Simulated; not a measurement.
ZnSe (wurtzite), relaxed with r2SCAN. It is hexagonal, P6_3mc (No. 186); conventional cell a = 4.000 Å, c = 6.569 Å, 22.75 Å³ an atom. Zn has 4 Se at 2.45–2.46 Å; Se has 4 Zn at 2.45–2.46 Å.

The axes x, y and z are those of this cell:
```
CELL_PARAMETERS angstrom
3.99978 0.00000 0.00000
-1.99989 3.46391 0.00000
0.00000 0.00000 6.56950
ATOMIC_POSITIONS crystal
Zn 0.33333 0.66667 0.00047
Zn 0.66667 0.33333 0.50047
Se 0.33333 0.66667 0.37453
Se 0.66667 0.33333 0.87453
```

Unstrained: With PBE the gap is 1.333 eV and direct, at Γ. With r2SCAN the gap is 1.920 eV and direct, at Γ. With HSE06 the gap is 2.461 eV and direct, at Γ. Meshes: PBE 12×12×4, r2SCAN 12×12×4, HSE06 6×6×4. Strains are changes of length per length. After each strain the atoms were relaxed again with r2SCAN within the symmetry that the strain leaves, so tilts or polar shifts that break it weren't tested; points keep the names that they have in the unstrained zone. No spin polarisation and no zero-point or thermal motion.

Problem. For epitaxial +5.31 % in the xy plane, how far does the free direction move, and what happens to the gap?

Solution. The normal strain at zero normal stress is -2.87 %, 0.54 of the in-plane strain with the sign turned. PBE: the gap goes from 1.333 to 0.937 eV (-0.396 eV); with r2SCAN the top three valence levels at Γ, grouped 2+1 from the top over 91 meV, become 1+2 over 218 meV. r2SCAN: the gap goes from 1.920 to 1.492 eV (-0.428 eV).

Problem. Estimate what uniaxial -0.97 % along z, other directions held does to the gap.

Solution. PBE: the gap goes from 1.333 to 1.399 eV (+0.066 eV); with r2SCAN the top three valence levels at Γ, grouped 2+1 from the top over 91 meV, become 2+1 over 38 meV. r2SCAN: the gap goes from 1.920 to 1.990 eV (+0.070 eV). HSE06: the gap goes from 2.461 to 2.533 eV (+0.072 eV). The r2SCAN energy rises by 0.9 meV an atom.

Spin-orbit coupling is left out.

The meshes of the hybrids are coarse, so their gaps aren't converged to the digits shown.

The splittings at Γ are without spin-orbit coupling, which regroups them where it is of like size or larger.

Wall times with 4 atoms in the input: PBE single point (3 runs), 5.2 to 6.6 s each; r2SCAN single point (3 runs), 11 to 14 s each; HSE06 single point (2 runs), 1.8 to 1.9 min each. They ran on 2 to 4 threads of Arm Neoverse V1 or Intel Xeon 6975P-C (Granite Rapids). Launch command of the longest: `dft run input.yaml --threads 2 --pin off --max-ram 2211MiB --backend cpu --events-out ev --progress --plain --runs-dir out`. This isn't a like-for-like benchmark. The hosts were shared, and the program was a development build.
